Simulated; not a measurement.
Level of theory: DFT PBE, scalar-relativistic, plane waves, PAW, and for the lanthanide a 4f-in-core norm-conserving potential. Settings: cutoff 660 eV, Γ-centred meshes spaced at most about 0.3 Å⁻¹, and about 0.25 Å⁻¹ or finer for metals (2π included), Gaussian smearing. No spin polarisation.

Temperature and zero-point effects are left out.

Compare these two cells of NdAs, each relaxed at this level.

A.

```xyz
2
Lattice="0.0000 3.0141 3.0141 3.0141 0.0000 3.0141 3.0141 3.0141 0.0000" Properties=species:S:1:pos:R:3 pbc="T T T"
Nd    3.0141    3.0141    3.0141
As    0.0000    0.0000    0.0000
```

B.

```xyz
2
Lattice="2.2914 -2.8989 0.0000 2.2914 2.8989 0.0000 0.0000 0.0000 3.8680" Properties=species:S:1:pos:R:3 pbc="T T T"
Nd    0.0000    0.0000    1.9340
As    2.2914    0.0000    0.0000
```

Question: Which would you expect to be lower, and how large is the difference?

Answer: A is lower, by 0.39 eV/atom. A has the rock salt type, space group Fm-3m (No. 225), 27.4 Å³/atom and no gap on its mesh; B has space group Cmmm (No. 65), 25.7 Å³/atom and no gap. Counting As atoms around Nd (those within 1.25 times the shortest such distance or 1.15 times the sum of covalent radii, 1.27 where that leaves under three; a plus sign parts nearer from farther groups), A has Nd 6 and B has Nd 4+4. The lower one is the more open, so pressure narrows the difference. Origin: A, reached from a cell as deposited in COD, among other starts; B, invented.

Cells relaxed within their symmetry can be saddle points.

The lanthanide is trivalent by construction, without f bands, f moments or other valences.
